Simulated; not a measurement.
## Polymorphs of Be3B

Theory: DFT PBE, scalar-relativistic, plane waves, PAW. Settings: cutoff 420 eV, Γ-centred meshes spaced at most about 0.3 Å⁻¹, and about 0.25 Å⁻¹ or finer for metals (2π included), Gaussian smearing. No spin polarisation.

The zero of energy is the elements' standard structures at the same level; no fitted shifts are applied.

All energies are static (0 K, no zero-point motion). The comparison covers the computed candidates alone. For metals, differences of a few meV/atom aren't resolved.

Invented guesses were relaxed alike, and ends that match in structure were merged. ΔE counts from the first row. Coordination counts Be atoms around B (those within 1.25 times the shortest such distance or 1.15 times the sum of covalent radii; the shortest distance is added where it is long for a bond). The ends were matched against large subsets of the Crystallography Open Database and the Materials Project, so a missing match doesn't prove that a structure is unreported.

```json
{"#": "1", "reached from": "Cu3Au (L1_2) type (Pm-3m)", "type and space group": "Cu3Au (L1_2), Pm-3m (No. 221)", "atoms": "4", "Å³/atom": "7.2", "coordination": "B 12 from 2.2 Å", "ΔE (meV/atom)": "0", "gap on mesh (eV)": "0.00", "in databases": "no match"}
{"#": "2", "reached from": "a relaxed cell, shaken at random and relaxed again", "type and space group": "P4_2/mmc (No. 131)", "atoms": "8", "Å³/atom": "11.2", "coordination": "B 6", "ΔE (meV/atom)": "31", "gap on mesh (eV)": "0.00", "in databases": "no match"}
{"#": "3", "reached from": "AlF3 type (R-3c), changed on relaxing", "type and space group": "anti-ReO3, Pm-3m (No. 221)", "atoms": "4", "Å³/atom": "11.3", "coordination": "B 6", "ΔE (meV/atom)": "36", "gap on mesh (eV)": "0.00", "in databases": "no match"}
{"#": "4", "reached from": "Tl3Bi type (P-6m2)", "type and space group": "P-6m2 (No. 187)", "atoms": "4", "Å³/atom": "7.6", "coordination": "B 6", "ΔE (meV/atom)": "131", "gap on mesh (eV)": "0.00", "in databases": "no match"}
```

The lowest: Space group Pm-3m (No. 221), cubic, a = 3.068 Å. Be is surrounded by 4 B at 2.17 Å and 8 Be at 2.17 Å; B is surrounded by 12 Be at 2.17 Å. Its energy over the elements is +0.23 eV/atom. It can't be a ground state, since the elements alone are lower. An observed structure of this formula, if there is one, may be missing.

```
Be B
1.0
     3.06779    0.00000    0.00000
     0.00000    3.06779    0.00000
     0.00000    0.00000    3.06779
Be B
3 1
Direct
  0.00000 0.50000 0.50000
  0.50000 0.00000 0.50000
  0.50000 0.50000 0.00000
  0.00000 0.00000 0.00000
```

The second: Space group P4_2/mmc (No. 131), tetragonal, a = 3.551 Å, c = 7.129 Å. Be on a site of symmetry 2mm has 2 B at 1.79 Å; Be on a site of symmetry mmm is surrounded by 2 B at 1.78 Å; B has 6 Be at 1.78–1.79 Å. Counting Be atoms around B, the first has B 12 from 2.2 Å and the second has B 6. Cells relaxed within their symmetry can be saddle points. Some types were kept out of the candidates beforehand, so the set may lack a known form.
